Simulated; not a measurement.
Computed with DFT PBE, scalar-relativistic, plane waves, PAW. Settings: cutoff 420 eV, Γ-centred meshes spaced at most about 0.3 Å⁻¹ (2π included), Gaussian smearing. No spin polarisation in the final relaxations.

Temperature and zero-point effects are left out.

Two forms of Sn2GeO3 were relaxed alike.

A.

Space group P4/nmm:1 (No. 129). a = 3.792 Å, b = 3.792 Å, c = 14.724 Å, α = 90.00°, β = 90.00°, γ = 90.00°
```csv
atom,site,symmetry,x,y,z
Sn,2c,4mm,0.0000,0.5000,0.9055
Sn,2c,4mm,0.0000,0.5000,0.2557
Ge,2c,4mm,0.0000,0.5000,0.5660
O,4f,2mm.,0.5000,0.5000,0.8251
O,2b,-4m2,0.5000,0.5000,0.5000
```

B.

Space group P4mm (No. 99). a = 3.791 Å, b = 3.791 Å, c = 14.735 Å, α = 90.00°, β = 90.00°, γ = 90.00°
| atom | site | symmetry | x | y | z |
| --- | --- | --- | --- | --- | --- |
| Sn | 1a | 4mm | 0.0000 | 0.0000 | 0.0758 |
| Sn | 1b | 4mm | 0.5000 | 0.5000 | 0.2624 |
| Sn | 1b | 4mm | 0.5000 | 0.5000 | 0.5877 |
| Sn | 1b | 4mm | 0.5000 | 0.5000 | 0.9147 |
| Ge | 1a | 4mm | 0.0000 | 0.0000 | 0.4094 |
| Ge | 1a | 4mm | 0.0000 | 0.0000 | 0.7351 |
| O | 2c | 2mm. | 0.5000 | 0.0000 | 0.9957 |
| O | 2c | 2mm. | 0.5000 | 0.0000 | 0.3431 |
| O | 2c | 2mm. | 0.5000 | 0.0000 | 0.6687 |

Question: Which placement of the atoms is lower in energy, and by how much?

Answer: A is lower, by 3 meV/atom. The two share one framework of sites and differ in which element sits where. A has space group P4/nmm (No. 129), 17.6 Å³/atom and a gap of 0.85 eV on its mesh; B has space group P4mm (No. 99), 17.6 Å³/atom and a gap of 0.85 eV. Counting O atoms around Ge and Sn (those within 1.25 times the shortest such distance or 1.15 times the sum of covalent radii, 1.27 where that leaves under three), A and B both have Sn 4, Ge 4. In A, Sn on its first site has 4 O at 2.24 Å; Ge has 4 O at 2.13 Å; around O on a site of symmetry 2mm lie 4 Sn at 2.24 Å and 4 O at 2.68 Å; 2 more sites not described. In B, Sn on its first site has 4 O at 2.23 Å; Ge on its first site has 4 O at 2.13 Å; O on its first site has 4 Sn at 2.23–2.24 Å and 4 O at 2.68 Å; 6 more sites not described. Both come from invented guesses. A third cell relaxed alike, in Pmn2_1, lies 9 meV/atom below the lower of the two; the P4/nmm cell fell into it when its atoms were moved at random.

Weakly bound directions are ill-defined at this level, which has no dispersion term (P4/nmm, P4mm), and this can change margins and order among such cells. Kohn–Sham gaps at this level usually fall short of measured ones. Cells relaxed within their symmetry can be saddle points; a later kick test found a lower structure for Sn2GeO3 P4/nmm.

Timing: 3 of the runs behind this (PBE cell relaxation; inputs of 12 atoms) took 19 s to 4.6 min of wall time each, on 1 to 4 threads of Arm Neoverse V2. Launch command of the longest: `dft run input.yaml --threads 1 --pin off --max-ram 2560MiB --backend cpu --events-out ev --progress --plain --runs-dir out`. The hosts were shared with other jobs. The program was a development build.
